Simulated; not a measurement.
## Polymorphs of B2F

Level of theory: DFT PBE, scalar-relativistic, plane waves, PAW. Settings: cutoff 420 eV, Γ-centred meshes spaced at most about 0.3 Å⁻¹, and about 0.25 Å⁻¹ or finer for metals (2π included), Gaussian smearing. No spin polarisation.

The zero of energy is the elements' standard structures at the same level (F₂ as a molecule); no fitted shifts are applied.

Temperature and zero-point effects are left out. Only the structures computed here compete, so a lower one can exist. No dispersion correction is applied, so the spacing and binding between layers, chains or molecules are poorly described (P3m1, P6/mmm at 7.1 Å³/atom, P6/mmm at 9.7 Å³/atom), and this can change margins and order among such cells. In P3m1, P6/mmm at 7.1 Å³/atom, P6/mmm at 9.7 Å³/atom, F-43m, Fm-3m an odd number of electrons in the primitive cell allows no gap without spin; a larger cell or a magnetic state could open one.

Invented guesses were relaxed alike, and ends that match in structure were merged. ΔE counts from the first row. Coordination counts F atoms around B (those within 1.25 times the shortest such distance or 1.15 times the sum of covalent radii, 1.27 where that leaves under three; a plus sign parts nearer from farther groups; the shortest distance is added where it exceeds 1.18 times the sum of covalent radii; a slash parts the counts of unlike sites). The ends were matched against large subsets of the Crystallography Open Database and the Materials Project, so a missing match doesn't prove that a structure is unreported.

| # | reached from | type and space group | atoms | Å³/atom | coordination | ΔE (meV/atom) | gap on mesh (eV) | in databases |
| --- | --- | --- | --- | --- | --- | --- | --- | --- |
| 1 | random cell | P3m1 (No. 156) | 3 | 11.1 | B 1/3+3 from 2.5 Å | 0 | 0.00 | no match |
| 2 | random cell | P6/mmm (No. 191) | 3 | 7.1 | B 1 | 587 | 0.00 | no match |
| 3 | random cell | P6/mmm (No. 191) | 3 | 9.7 | B 6 from 2.6 Å | 605 | 0.00 | no match |
| 4 | random cell | F-43m (No. 216) | 3 | 9.9 | B 4 from 2.1 Å/6 from 2.5 Å | 1649 | 0.00 | no match |
| 5 | random cell | Fm-3m (No. 225) | 3 | 12.5 | B 4 from 2.3 Å | 2365 | 0.00 | no match |

The lowest: Space group P3m1 (No. 156), trigonal, a = 2.963 Å, c = 4.385 Å. B on its first site has 3 B at 1.76 Å; B on its second site has 1 F at 1.42 Å and 3 B at 1.76 Å; F has 1 B at 1.42 Å. Its energy over the elements is −0.20 eV/atom. Whether it is stable depends on the other phases of the system, which aren't compared here. An observed structure of this formula, if there is one, may be missing.

```
B F
1.0
     2.96326    0.00000    0.00000
    -1.48163    2.56626    0.00000
     0.00000    0.00000    4.38487
B F
2 1
Direct
  0.33333 0.66667 0.76549
  0.00000 0.00000 0.67237
  0.00000 0.00000 0.34792
```

The second: Space group P6/mmm (No. 191), hexagonal, a = 2.195 Å, c = 5.112 Å. Around B lie 1 F at 1.58 Å and 1 B at 1.96 Å; F has 2 B at 1.58 Å. Counting F atoms around B, the first has B 1/3+3 from 2.5 Å and the second has B 1. The first holds B–B nets (shortest 1.76 Å); the second holds B–B pairs (shortest 1.96 Å). Cells relaxed within their symmetry can be saddle points. Some structure types and database cells were kept out of the candidates from the start, so a known form may be missing.
